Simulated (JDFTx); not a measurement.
The system is CuO.

```
Cu O
1.0
     2.55255    0.00000    0.00000
     0.00000    2.55255    0.00000
     0.00000    0.00000    2.55255
Cu O
1 1
Direct
  0.00000 0.00000 0.00000
  0.50000 0.50000 0.50000
```

Measurements of this composition are mostly on another form, of space group No. 15.

- Program: JDFTx 1.7.0 (patched build)
- Task: relaxation of cell and atoms
- Functional: SCAN
- Potentials or basis: SG15-PBE-1.2 with smoothed tails
- Cutoff: 1361 eV
- Density cutoff: 10885 eV
- k mesh: 5 × 5 × 5
- Occupations: fermi-dirac, width 0.05 eV
- Spin: no spin polarisation

At the start: pressure 11.6 GPa; volume 8.32 Å³/atom.

Task: Where does the relaxation end?

Result: Over 6 steps the energy falls by 15.4 meV/atom and the volume is 8.76 Å³/atom (+5.4 %); space group Pm-3m (No. 221, to 0.05 Å).

The path:
```csv
step,energy change (eV),largest force (eV/Å),pressure (GPa),volume (Å³)
1,0.0000,0.0000,11.56,16.63
2,-0.0064,0.0000,10.19,16.73
3,-0.0305,0.0000,0.94,17.44
4,-0.0308,0.0000,0.14,17.52
5,-0.0308,0.0000,0.00,17.53
6,-0.0308,0.0000,0.00,17.53
```

Final structure:
```xyz
2
Lattice="2.5975 0.0000 0.0000 0.0000 2.5975 0.0000 0.0000 0.0000 2.5975" Properties=species:S:1:pos:R:3 pbc="T T T"
Cu    0.0000    0.0000    0.0000
O     1.2988    1.2988    1.2988
```

Caveat: the k mesh is coarse (spacing up to 0.49 Å⁻¹), so the values aren't converged; meta-GGA forces are noisy on this grid; the potentials were made for another functional, which shifts forces and pressure; an odd number of electrons without spin polarisation forces a metal; a magnetic or distorted state may lie lower; the run has no spin polarisation.

Time and hardware: the SCAN cell relaxation behind this (2 atoms in its input) took 94 s on one thread of Intel Xeon 6975P-C (Granite Rapids). Launch command: `jdftx -c 1 -i CuO.in -o CuO.out`. The host was shared with other jobs, which can slow a run.
